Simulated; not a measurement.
A trial cell of Be3ZnSe4, before relaxation:

```xyz
8
Lattice="3.7522 0.0000 0.0000 0.0000 3.7522 0.0000 0.0000 0.0000 10.6128" Properties=species:S:1:pos:R:3 pbc="T T T"
Be    1.8761    1.8761    2.6532
Be    0.0000    0.0000    5.3064
Be    1.8761    1.8761    7.9596
Zn    0.0000    0.0000    0.0000
Se    1.8761    0.0000    3.9798
Se    0.0000    1.8761    6.6330
Se    1.8761    0.0000    9.2862
Se    0.0000    1.8761    1.3266
```

Computed with DFT PBE, scalar-relativistic, plane waves, PAW. Cutoff 420 eV, Gaussian smearing, Γ-centred meshes. Cell and atoms relax first on a coarse mesh and then on a converged one. In between, the cell is made exact in the group found at 0.06 Å. The steps can't lower the symmetry of their start. No spin polarisation.

A guess keeps its type if space group and coordination stay and the shape of the cell changes little (axis ratios within about 15 %, angles within 6°); the volume may change.

Q: Will the relaxed cell still be of the starting type?

A: It keeps its type. The symmetry stays P-4m2 (No. 115). The volume per atom grows by 0.7 %, from 18.7 to 18.8 Å³. The shortest distance goes from 2.30 Å (Be–Se and Zn–Se) to 2.25 Å (Be–Se). The ratio c/a of the conventional cell changes by a factor of 1.01. Counting neighbours within 15 % of an atom's shortest distance, the start has Be 4, Se 4, Zn 4 and the end Be 4, Se 4, Zn 4.

The last run used a 6×6×2 mesh (in the run's order of axes) for its 8-atom cell and Gaussian smearing of 0.02 eV. A later test with randomly moved atoms came back to the same energy, though modes that don't fit the test's cell weren't probed.

Wall times with 8 atoms in the input, where recorded: PBE single point, 3.5 s; PBE cell relaxation (2 runs), 19 to 25 s each. They ran on one thread of Intel Xeon 6975P-C (Granite Rapids). Launch command: `dft run input.yaml --threads 1 --pin off --max-ram 2560MiB --backend cpu --events-out ev --progress --plain --runs-dir out`. This isn't a like-for-like benchmark. The hosts were shared, so the times are rough. The program was a development build.
